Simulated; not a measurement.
Two states of EuHF

```yaml
crystal:
  lattice:
    - [-6.78638, -3.09643, 3.03932]
    - [0.00000, 0.00000, 6.07864]
    - [-6.78638, 3.09643, 3.03932]
  atoms:
    - { symbol: Eu, position: [0.25000, 0.25166, 0.25000] }
    - { symbol: Eu, position: [0.75000, 0.75166, 0.75000] }
    - { symbol: Eu, position: [0.00000, 0.50166, 0.00000] }
    - { symbol: Eu, position: [0.50000, 0.00166, 0.50000] }
    - { symbol: F, position: [0.36329, 0.11205, 0.88671] }
    - { symbol: F, position: [0.86329, 0.61205, 0.38671] }
    - { symbol: F, position: [0.13671, 0.86205, 0.61329] }
    - { symbol: F, position: [0.63671, 0.36205, 0.11329] }
    - { symbol: H, position: [0.30020, 0.68329, 0.44980] }
    - { symbol: H, position: [0.80020, 0.18329, 0.94980] }
    - { symbol: H, position: [0.19980, 0.93329, 0.05020] }
    - { symbol: H, position: [0.69980, 0.43329, 0.55020] }
```

Level: PBE, with U_eff = 3.25 eV on Eu f (atomic projectors); 420 eV; 3×3×3 Γ-centred mesh; fermi-dirac occupations (width 0.1 eV); the program, fixed geometry.

State A: Eu1 up, Eu2 up, Eu3 up, Eu4 up (collinear spin). State B: Eu1 up, Eu2 down, Eu3 up, Eu4 down (collinear spin).

Q: Which state is lower, and how do they differ?

A: State A is lower by 17.5 meV an atom at zero smearing.

| state | free energy (meV/atom) | largest moment in a small sphere (μB) | net moment (μB/cell) | gap on mesh (eV) | pressure (GPa) | largest force (eV/Å) |
| --- | --- | --- | --- | --- | --- | --- |
| A | 0.0 | 6.91 | 28.96 | metal | -2.7 | 1.36 |
| B | 17.3 | 6.86 | 0.00 | metal | -2.6 | 1.45 |

Origin: a known structure type with other elements, at an estimated volume, so it need not be a known compound. Caveats: another magnetic order, which this cell may not hold, can open a gap; the k mesh is coarse if the cell is a metal.

Cost: of two timed runs behind this (inputs of 12 atoms), the shorter took 95 s of wall time and the longer 2.7 min, on 2 threads (processor not recorded). The program was a development build.
